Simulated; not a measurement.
# TiS (P-6m2): single point with r2SCAN

Aim: the single point of TiS with r2SCAN.

Program: an electronic-structure code. These are calculated values, not measurements. Logs are shortened: lines on timing, memory, paths and dates and some standing lists are left out, and cuts for length are marked.

### 1 The cell of the first run

The structure is hexagonal, space group P-6m2 (No. 187). The conventional cell has a = 3.609 Å, b = 3.609 Å, c = 3.522 Å, α = 90.00°, β = 90.00°, γ = 120.00°. Around Ti (site symmetry -6m2) lie 6 S at 2.73 Å. S (site symmetry -6m2) has 6 Ti at 2.73 Å as nearest neighbours.

The cell comes from a database or a generator and needn't be the stable form of this composition.

### 2 Single point, r2SCAN, collinear spin, antiferromagnetic start (another cell of the same crystal, with 4 atoms)

The input, input.yaml:

```yaml
crystal:
  lattice:
    - [-1.80432888, 3.1251893, 3.52187119]
    - [3.60865777, 0.0, 3.52187119]
    - [1.80432889, 3.1251893, 0.0]
  atoms:
    - { symbol: Ti, position: [0.0, 0.0, 0.0], spin: 1.0 }
    - { symbol: Ti, position: [0.5, 0.5, 0.5], spin: -1.0 }
    - { symbol: S, position: [0.0833333333, 0.4166666667, 0.25] }
    - { symbol: S, position: [0.5833333333, 0.9166666667, 0.75] }
hamiltonian:
  xc: r2scan
  pseudopotentials: { kind: paw }
magnetization:
  spin_polarized: true
kpoints:
  mp_grid: { grid: [6, 6, 6] }
scf:
  occupations: { method: gaussian, width: 0.05 }
output:
  forces: true
  stress: true
  eigenvalues: true
```

Potentials or basis: built-in PAW.

The run is started by

```console
$ dft run input.yaml --threads 2 --pin off --max-ram 5632MiB --backend cpu --events-out ev --progress --plain --runs-dir out
```

Log:

```text
Warning: RAYON_NUM_THREADS=2 ignored (pool sized by the plan → 2); use --threads N
Engine: dft, x86_64-unknown-linux-gnu
Pseudopotentials: kind: paw
Pseudopotential: Ti, paw, valence charge 12, recommended cutoff 500 eV (meta_gga), Ti.paw
Pseudopotential: S, paw, valence charge 6, recommended cutoff 500 eV (meta_gga), S.paw
Functional definition: r2SCAN
  parameter k0 = 0.174
  parameter k1 = 0.065
  parameter a1 = 4.9479
  exchange = r2scan_x(k0 = k0, k1 = k1, a1 = a1)
  correlation = r2scan_c
Crystal: 4 atoms, lattice volume = 79.437 Å³
Basis set: ecut = 500 eV, 2037 PW (Γ), exchange–correlation on 160×160×108 points (64 copies of the dense FFT grid, shifted against one another)
Bands: 23, of which v1, the nominal top of the filled ones, is band 18 counted from 1 (17 counted from 0)
Symmetry: 4 space group operations
Space group: Imm2 (ITA 44), of the structure as read, at distance tolerance 4.3e-5 Å
Magnetic group: BNS 44.234 (UNI 332), of the structure as read, at distance tolerance 4.3e-5 Å
k-points: 46 of 216 (time reversal used)
Non-local potential: Ti, projectors of the file, l = 0: 3, l = 1: 2, l = 2: 3, l = 3: 1
Non-local potential: S, projectors of the file, l = 0: 2, l = 1: 2, l = 2: 2
PAW form: soft (Blöchl's): semilocal exchange-correlation on the pseudo side does not see the compensation charge
PAW frozen core: Ti, regenerated for the run's functional (the file was generated under x = pbe(κ = 0.804, μ = 0.2195149727645171), c = pbe(β = 0.06672455060314922))
PAW frozen core: S, regenerated for the run's functional (the file was generated under x = pbe(κ = 0.804, μ = 0.2195149727645171), c = pbe(β = 0.06672455060314922))
PAW one-centre angular grid: Ti, 590 points (default); XC on 160 Gauss nodes
PAW one-centre angular grid: S, 302 points (default); XC on 160 Gauss nodes
Initial density: superposition of atomic densities (chi_scale 0.1, normalization cell, long waves kept (reshape's long-wave potential 0.00 eV rms))
Starting moments: Σ|m| = 2 μB on 2 of 4 sites
Starting magnetic order: antiferromagnet; a translation exchanges its spin sublattices: spin-degenerate at every k-point
Initial wavefunctions: pseudopotential atomic-orbital guess
Functional: x = r2scan, c = r2scan; τ floored in thin density (d = 2e-4 eV/Å³)
the translation (0.5, 0.5, 0.5) carries every atom to within crystal.symmetry.tolerance of an atom of its element with the starting moment reversed, but both spin channels are solved: the dense FFT box has an odd point count along it
iter 1 solved again at ethr=2.40e-3 eV; its pass at ethr=3.10e-3 eV (dr2=8.62e-1 eV) is discarded
SCF iter   1: F=—  HF=-6824.804196 eV  |F-HF|=—  |Δ(HF+E_count)|=         —  Δρ=1.61e-2 (↑1.61e-2 ↓1.61e-2)  dr2=4.39e-1  dr2_τ=6.05e-3  dr2_m=3.85e-2  M=0.000 μB ∫|m|=1.914 μB  β_m=0.30  ethr=2.40e-3  ⟨swp⟩=2.2  Hψ=12323  notcnv=0
Mixer restart at iter 1: flushing history
preconditioner: auto → none  [insulator: Δε(μ)=0.077 eV  Ē_g=6.495 eV  σ=0.050 eV  W_gap=0.67  n_scr=16 (ndim 8)  ℏωp=18.6 eV  f_vac=0.000  D(μ)=0.96/eV (n_scr^D=4)  ε∞_Penn≈9.2]
SCF iter   2: F=—  HF=-6824.943367 eV  |F-HF|=—  |Δ(HF+E_count)|=   1.39e-1  Δρ=1.25e-2 (↑1.25e-2 ↓1.25e-2)  dr2=2.43e-1  dr2_τ=3.38e-3  dr2_m=2.67e-2  M=0.000 μB ∫|m|=1.901 μB  β_m=0.30  ethr=1.22e-3  ⟨swp⟩=3.5  Hψ=3835  notcnv=0  defer=2  κ⁻¹=1.0e0(r=1)
[... 11 lines left out ...]
SCF iter  11: F=—  HF=-6825.333486 eV  |F-HF|=—  |Δ(HF+E_count)|=   1.21e-4  Δρ=1.36e-4 (↑1.36e-4 ↓1.36e-4)  dr2=1.76e-5  dr2_τ=4.26e-7  dr2_m=6.50e-6  M=0.000 μB ∫|m|=2.891 μB  β_m=0.30  ethr=2.12e-7  ⟨swp⟩=2.0  Hψ=3776  notcnv=0  defer=76  κ⁻¹=3.6e-5(r=8)
SCF iter  12: F=—  HF=-6825.333506 eV  |F-HF|=—  |Δ(HF+E_count)|=   1.98e-5  Δρ=8.10e-5 (↑8.07e-5 ↓8.10e-5)  dr2=1.79e-6  dr2_τ=2.19e-7  dr2_m=3.59e-6  M=-0.000 μB ∫|m|=2.886 μB  β_m=0.30  ethr=4.88e-8  ⟨swp⟩=2.0  Hψ=3776  notcnv=0  defer=76  κ⁻¹=1.9e-5(r=8)
SCF iter  13: F=—  HF=-6825.333510 eV  |F-HF|=—  |Δ(HF+E_count)|=   3.87e-6  Δρ=4.79e-5 (↑4.77e-5 ↓4.79e-5)  dr2=9.48e-7  dr2_τ=7.78e-8  dr2_m=1.17e-6  M=0.000 μB ∫|m|=2.887 μB  β_m=0.30  ethr=4.97e-9  ⟨swp⟩=2.0  Hψ=3680  notcnv=0  defer=76  κ⁻¹=5.9e-6(r=8)
SCF iter  14: F=—  HF=-6825.333518 eV  |F-HF|=—  |Δ(HF+E_count)|=   7.95e-6  Δρ=1.74e-5 (↑1.74e-5 ↓1.74e-5)  dr2=1.55e-7  dr2_τ=8.29e-9  dr2_m=1.44e-7  M=0.000 μB ∫|m|=2.890 μB  β_m=0.30  ethr=2.63e-9  ⟨swp⟩=2.0  Hψ=3776  notcnv=0  defer=76  κ⁻¹=1.1e-6(r=8)
SCF iter  15: F=—  HF=-6825.333518 eV  |F-HF|=—  |Δ(HF+E_count)|=   2.85e-7  Δρ=8.76e-6 (↑8.76e-6 ↓8.75e-6)  dr2=6.38e-8  dr2_τ=1.36e-9  dr2_m=2.81e-8  M=-0.000 μB ∫|m|=2.890 μB  β_m=0.30  ethr=4.30e-10  ⟨swp⟩=2.0  Hψ=3776  notcnv=0  defer=76  κ⁻¹=3.6e-6(r=8)
SCF iter  16: F=—  HF=-6825.333519 eV  |F-HF|=—  |Δ(HF+E_count)|=   2.28e-7  Δρ=4.19e-6 (↑4.19e-6 ↓4.17e-6)  dr2=1.71e-8  dr2_τ=6.08e-10  dr2_m=7.36e-9  M=-0.000 μB ∫|m|=2.890 μB  β_m=0.30  ethr=1.77e-10  ⟨swp⟩=2.0  Hψ=3776  notcnv=0  defer=76  κ⁻¹=6.8e-7(r=8)
SCF iter  17: F=-6825.333519 eV  HF=-6825.333519 eV  |F-HF|=4.06e-9  |Δ(HF+E_count)|=   4.08e-8  Δρ=2.05e-6 (↑2.04e-6 ↓2.05e-6)  dr2=5.00e-9  dr2_τ=8.64e-11  dr2_m=1.36e-9  M=0.000 μB ∫|m|=2.890 μB  ethr=4.75e-11  ⟨swp⟩=5.7  Hψ=7764  notcnv=0
SCF 1 converged in 17 iterations: F = -6825.333519 eV  dr2 = 5.00e-9
Symmetry: 2 space group operations
k-points: 68 of 216 (time reversal used)
Initial density: read from a saved state, or passed on in memory by an earlier SCF of this step, an earlier step, the calling program or the single point that the run made first
Starting moments: Σ|m| = 2 μB on 2 of 4 sites; this step starts from the density that it was given
Initial wavefunctions: those read from a saved state, or passed on in memory by an earlier step or the calling program
the translation (0.5, 0.5, 0.5) carries every atom to within crystal.symmetry.tolerance of an atom of its element with the starting moment reversed, but both spin channels are solved: the run starts from a saved state that isn't shown to keep it, or this solve from the single point that its walk made first
iter 1 solved again at ethr=1.39e-11 eV; its pass at ethr=2.78e-6 eV (dr2=4.99e-9 eV) is discarded
SCF iter   1: F=—  HF=-6825.333519 eV  |F-HF|=—  |Δ(HF+E_count)|=         —  Δρ=2.04e-6 (↑2.04e-6 ↓2.04e-6)  dr2=4.99e-9  dr2_τ=8.65e-11  dr2_m=1.36e-9  M=0.000 μB ∫|m|=2.890 μB  ethr=1.39e-11  ⟨swp⟩=1.0  Hψ=19392  notcnv=0
preconditioner: auto → none  [insulator: Δε(μ)=0.239 eV  Ē_g=6.800 eV  σ=0.050 eV  W_gap=1.00  n_scr=16 (ndim 8)  ℏωp=18.6 eV  f_vac=0.000  D(μ)=0.00/eV (n_scr^D=0)  ε∞_Penn≈8.5]
SCF iter   2: F=—  HF=-6825.266439 eV  |F-HF|=—  |Δ(HF+E_count)|=   6.71e-2  Δρ=1.48e-2 (↑1.48e-2 ↓1.48e-2)  dr2=4.05e-1  dr2_τ=7.56e-3  dr2_m=6.12e-2  M=0.000 μB ∫|m|=2.930 μB  ethr=2.78e-6  ⟨swp⟩=1.0  Hψ=23696  notcnv=0
preconditioner: auto → Kerker (q_TF=auto, 2.391 Å⁻¹)  [metal: Δε(μ)=0.040 eV  Ē_g=7.159 eV  σ=0.050 eV  W_gap=0.43  n_scr=16 (ndim 8)  ℏωp=18.6 eV  f_vac=0.000  D(μ)=1.19/eV (n_scr^D=4)]
spin=Collinear: Kerker preconditioning applied to the charge; magnetization (m = ρ↑ − ρ↓) channel mixes plain (no charge-response kernel on spin).
SCF iter   3: F=—  HF=-6825.213470 eV  |F-HF|=—  |Δ(HF+E_count)|=   5.30e-2  Δρ=4.33e-3 (↑4.30e-3 ↓4.33e-3)  dr2=4.29e-2  dr2_τ=9.54e-4  dr2_m=1.53e-3  M=0.000 μB ∫|m|=3.070 μB  ethr=8.40e-6  ⟨swp⟩=1.0  Hψ=12951  notcnv=0
SCF iter   4: F=—  HF=-6825.331963 eV  |F-HF|=—  |Δ(HF+E_count)|=   1.18e-1  Δρ=1.06e-3 (↑1.06e-3 ↓6.14e-4)  dr2=1.20e-3  dr2_τ=2.80e-5  dr2_m=2.74e-4  M=0.000 μB ∫|m|=2.894 μB  ethr=5.56e-6  ⟨swp⟩=1.0  Hψ=11661  notcnv=0
this state was not tested for a lower state beside it, because the mixer in use, unlike msr1, does not test its closes by its own steps (another_mixer; see scf.mixing.algorithm and scf.lower_state_search)
SCF converged after 17 iterations
Magnetization: 0.0000 μB (18.0000 up, 18.0000 down)
Absolute magnetization: 2.8899 μB (∫|ρ↑−ρ↓|, with the PAW one-centre terms)
Spin contamination: 1.1384 ħ² per cell (⟨S²⟩ above its minimum at these occupations)
Per-site moments (μB) at R_I (Å): [(1.123394930989777, 1.125278361298515), (-1.1233949284896965, 1.1252783612985149), (-3.591885606257747e-9, 1.1252783612985149), (-3.5918856990616678e-9, 1.125278361298515)]
Free energy (F): -6825.333519 eV
Harris-Foulkes:  -6825.333519 eV  (|F-HF|=4.06e-9)
Internal energy: -6825.333516 eV  (E = F + TS)
E sigma→0 (E₀):  -6825.333517 eV
Entropy (-TS):   -0.000003 eV (-0.001 meV/atom)
Fermi energy:    9.431522 eV
--- Per-component energies (eV) ---
  E_band       = -430.215047
  E_kinetic    = 747.469802
  E_local      = -2229.798182  (includes V_loc(G=0)·N_el)
  E_nonlocal   = 75.406512
  E_hartree    = 885.613097
  E_xc         = -366.135330
  E_vxc        = -449.622023  (∫ρ·V_xc dr)
  E_paw        = -3333.668018  (= ΣΔE_a)
  E_vpaw       = -371.771479  (= ΣTr[D̂ρ^β])
  E_aug_tail   = 0.000186  (compensation charges beyond the density's cutoff)
  E_vtau       = 26.873559  (kinetic-family band-sum trace: ∫τ·v_τ [+ j·A + Jᵃ·Aᵃ] dr)
  E_ewald      = -2603.495136
  E_core_change = -0.726448  (= ΣΔE_core)
  E_smearing   = -0.000003  (= −TS)
  E_closure    = 0.000000  (closes the sum)
  Σ components = -6825.333519   (vs F -6825.333519, Δ=0.00e0)
--- Forces (eV/Å), atoms counted from 1 ---
  atom   1  Ti    -0.00409953     0.00236687    -0.00000000
  atom   2  Ti    -0.00409965     0.00236693    -0.00000000
  atom   3  S      0.00403702    -0.00233078    -0.00000001
  atom   4  S      0.00403702    -0.00233078     0.00000001
  max |Σ_I F_I| component: 1.25e-4 eV/Å
--- Stress (GPa, compression-positive) ---
      -15.521942      -1.374018       0.000000
       -1.374018     -17.108522      -0.000000
        0.000000      -0.000000     -21.352703
  P = ⅓ Tr σ = -17.9944 GPa (-179.944 kbar)
--- Band table (eV; the first three rows and the last of 92) ---
  k-point 0 ↑: bands = ["-51.0950", "-49.7305", "-26.3369", "-26.2953", "-26.2788", "-25.0575", "-25.0089", "-24.6456", "-5.4692", "-4.0452", "3.9343", "4.1947", "5.8472", "6.4984", "6.5605", "6.6538", "7.8781", "8.9982", "10.6175", "10.6638", "10.7400", "11.0624", "11.3638"]
  k-point 1 ↑: bands = ["-51.0944", "-49.7299", "-26.3478", "-26.2943", "-26.2779", "-25.0678", "-25.0079", "-24.6449", "-5.2583", "-4.0358", "4.0626", "4.2681", "5.4623", "5.7467", "6.1082", "6.4907", "8.2996", "9.0892", "10.4530", "10.5595", "10.8363", "11.1874", "11.3167"]
  k-point 2 ↑: bands = ["-51.0930", "-49.7287", "-26.3694", "-26.2922", "-26.2761", "-25.0884", "-25.0060", "-24.6435", "-4.7535", "-4.0609", "4.3677", "4.5311", "4.5653", "4.7692", "5.4090", "6.1253", "8.7007", "9.1837", "10.2123", "10.3571", "10.9730", "11.3500", "11.4297"]
  k-point 45 ↓: bands = ["-51.0949", "-49.7305", "-26.3372", "-26.2983", "-26.2810", "-25.0578", "-25.0114", "-24.6476", "-4.6305", "-4.4648", "2.6401", "3.1625", "6.2553", "6.4301", "6.9797", "7.0312", "8.1201", "9.3009", "9.5520", "10.2707", "10.5037", "11.1289", "11.1524"]
```

Wall time 2.5 min (2 threads of Intel Xeon Platinum 8175M at 2.50GHz (Skylake/Cascade Lake), shared host); peak memory 1.1 GiB.

Results:

| Item | Value |
| --- | --- |
| Free energy | -6825.3335 eV |
| Pressure | -18.0 GPa |
| Largest force | 0.005 eV/Å |
| Band gap on the k mesh | 0.24 eV |
| Net moment | 0.00 μB per cell |
| Absolute moment | 2.89 μB per cell |
| Site moments | Ti +1.12, -1.12; S -0.00 μB |

Forces on the atoms (eV/Å):
```
Ti  -0.004  0.002  0.000
Ti  -0.004  0.002  0.000
S    0.004 -0.002  0.000
S    0.004 -0.002  0.000
```

Stress tensor (GPa, compression positive):
```
-15.52  -1.37   0.00
 -1.37 -17.11   0.00
  0.00   0.00 -21.35
```

Caveat: the magnetic or orbital state may not be the lowest; so large a pressure means that the cell lies far from this level's equilibrium, or that cutoff or potentials fall short; the PAW data sets come from PBE, with cores solved anew for the run's functional, which leaves a small shift of forces and pressure.
